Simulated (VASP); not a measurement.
Input of a VASP 6.6.1 run:

INCAR

```
SYSTEM = GaP
PREC = Accurate
ENCUT = 520
EDIFF = 1E-7
ISMEAR = 0
SIGMA = 0.05
LREAL = .FALSE.
LASPH = .TRUE.
NELM = 100
ALGO = Normal
ISIF = 2
LWAVE = .FALSE.
LCHARG = .FALSE.
LDIPOL = .TRUE.
IDIPOL = 3
DIPOL = 0.5 0.5 0.241
GGA = PE
IVDW = 12
NBANDS = 16
```

The input KPOINTS:

```
Automatic mesh
0
G
  9 9 1
  0 0 0
```

The input POSCAR:

```
GaP
1.0
    3.8810983029      0.0000000000      0.0000000000
   -1.9405491515      3.3611297249      0.0000000000
    0.0000000000      0.0000000000     17.3954031429
Ga P
1 1
Direct
    0.3333333333      0.6666666667      0.2526761298
    0.6666666667      0.3333333333      0.2299458062
```

Potentials or basis: VASP PAW PBE potentials, release 64 (Ga_d, P).

Launch:

```console
$ cat potpaw_PBE.64/Ga_d/POTCAR potpaw_PBE.64/P/POTCAR > POTCAR
$ mpirun -np 1 vasp_std > vasp.out
```

Task: Estimate the band gap on the k mesh.

Result: 1.77 eV, indirect (least direct gap 2.19 eV).

Task: What does it give for the dispersion energy per atom?

Result: -0.129 eV.

Task: Estimate the largest force.

Result: 0.003 eV/Å.

Forces on the atoms (eV/Å):
```
Ga   0.000  0.000  0.003
P    0.000  0.000 -0.003
```

Run time: the PBE+D3(BJ) single point behind this (2 atoms in its input) took 85 s (wall time) on one MPI rank of Intel Xeon Platinum 8259CL (Skylake/Cascade Lake). The host was shared with other jobs, which can slow a run.
